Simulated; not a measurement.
System: Mn2O3, a cell derived from the structure in space group 167 by a strain and random displacements, 10 atoms in the cell.

```
Mn O
1.0
    -2.55710    4.46268   -0.03682
    -5.09417    0.01157   -0.06381
    -2.49270    1.48629    4.60547
Mn O
4 6
Direct
  0.19631 0.67509 0.29180
  0.70413 0.15537 0.80903
  0.01519 0.44379 0.91984
  0.53363 0.95816 0.38704
  0.78285 0.88529 0.60225
  0.62957 0.34945 0.10885
  0.30696 0.05344 0.10956
  0.40905 0.58188 0.58507
  0.11820 0.25937 0.59445
  0.92657 0.77225 0.09908
```

Theory: PBE, plane waves, PAW datasets (generated soft set 1).

Cutoff 420 eV; k-mesh 3×3×3 Γ-centred; Fermi–Dirac smearing of 0.15 eV; starting moments Mn1 -5, Mn2 -5, Mn3 5, Mn4 5 μB.

As given, the pressure is -5.97 GPa.

```
atom  Fx (eV/Å)  Fy (eV/Å)  Fz (eV/Å)  moment (μB)
 Mn1     -0.179      1.554      1.560        -2.99
 Mn2     -0.687     -0.180     -0.956        -3.21
 Mn3     -0.072     -0.097     -0.962         3.36
 Mn4     -0.112     -1.169      0.844         2.76
  O5      0.258      0.203     -0.026         0.01
  O6      0.108     -0.777     -0.148         0.00
  O7     -0.071      0.398      0.022        -0.01
  O8     -0.218      0.235      0.067         0.02
  O9      0.098      0.088     -0.261         0.00
 O10      0.874     -0.255     -0.139        -0.02
```
Site moments are counted near each atom and needn't add up to the net moment.

(1) The cell is scaled to 98 % of its volume at fixed fractional coordinates. What happens?

Answers

(1) The pressure increases by 3.22 GPa to -2.75 GPa, a clamped-ion bulk modulus of about 159 GPa at this volume, and the free energy changes by -5.8 meV/atom.

| atom | Fx (eV/Å) | Fy (eV/Å) | Fz (eV/Å) | moment (μB) |
| --- | --- | --- | --- | --- |
| Mn1 | -0.172 | 1.645 | 1.597 | -2.94 |
| Mn2 | -0.748 | -0.210 | -1.031 | -3.17 |
| Mn3 | -0.126 | -0.100 | -0.978 | 3.32 |
| Mn4 | -0.101 | -1.235 | 0.895 | 2.70 |
| O5 | 0.273 | 0.221 | -0.003 | 0.01 |
| O6 | 0.032 | -0.823 | -0.123 | 0.00 |
| O7 | -0.043 | 0.382 | 0.030 | -0.01 |
| O8 | -0.236 | 0.286 | 0.094 | 0.02 |
| O9 | 0.169 | 0.087 | -0.276 | 0.00 |
| O10 | 0.953 | -0.255 | -0.206 | -0.02 |
Site moments are counted near each atom and needn't add up to the net moment.

The stress includes the program's correction for the finite plane-wave basis.

The k-mesh is coarse, so these values belong to this mesh and can lie far from the converged ones. One magnetic order was tried; another may lie lower.
